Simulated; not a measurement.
Write the native input for the program that does the following.

```yaml
Task: single point
Functional: PBEsol
Potentials_or_basis: built-in PAW
Cutoff: "420 eV (not typed: the program's choice for these potentials)"
k_mesh: 7 × 7 × 7
Occupations: gaussian, width 0.05 eV
Spin: collinear spin, ferromagnetic start
Starting_moments: "[0.5, 0.0] μB"
```

The system is TaN.

```
Ta N
1.0
     0.00000    2.49114    2.49114
     2.49114    0.00000    2.49114
     2.49114    2.49114    0.00000
Ta N
1 1
Direct
  0.00000 0.00000 0.00000
  0.25000 0.25000 0.25000
```

The cell comes from a database or a generator and needn't be the stable form of this composition.

One way to write it, as run:

input.yaml

```yaml
crystal:
  lattice:
    - [0.0, 2.49114377, 2.49114377]
    - [2.49114377, 0.0, 2.49114377]
    - [2.49114377, 2.49114377, 0.0]
  atoms:
    - { symbol: Ta, position: [0.0, 0.0, 0.0], spin: 0.5 }
    - { symbol: "N", position: [0.25, 0.25, 0.25] }
hamiltonian:
  xc: pbesol
  pseudopotentials: { kind: paw }
magnetization:
  spin_polarized: true
kpoints:
  mp_grid: { grid: [7, 7, 7] }
scf:
  occupations: { method: gaussian, width: 0.05 }
output:
  forces: true
  stress: true
  eigenvalues: true
```

Potentials or basis: built-in PAW.

Command:

```console
$ dft run input.yaml --threads 2 --pin off --max-ram 5632MiB --backend cpu --events-out ev --progress --plain --runs-dir out
```

Results of the run:

* Pressure: -30.8 GPa
* Band gap on the k mesh: none (metal or under the smearing width)
* Net moment: 0.00 μB per cell
* Absolute moment: 0.00 μB per cell

Caveat: the pressure on the cell as given is tens of GPa; the pressure holds a Pulay correction of +0.3 GPa for the finite cutoff; the PAW data sets come from PBE, with cores solved anew for the run's functional, which leaves a small shift of forces and pressure; the starting moments weren't kept.

It took 1.4 s on 2 threads of Arm Neoverse V1, on a shared host, peak memory 0.24 GiB.
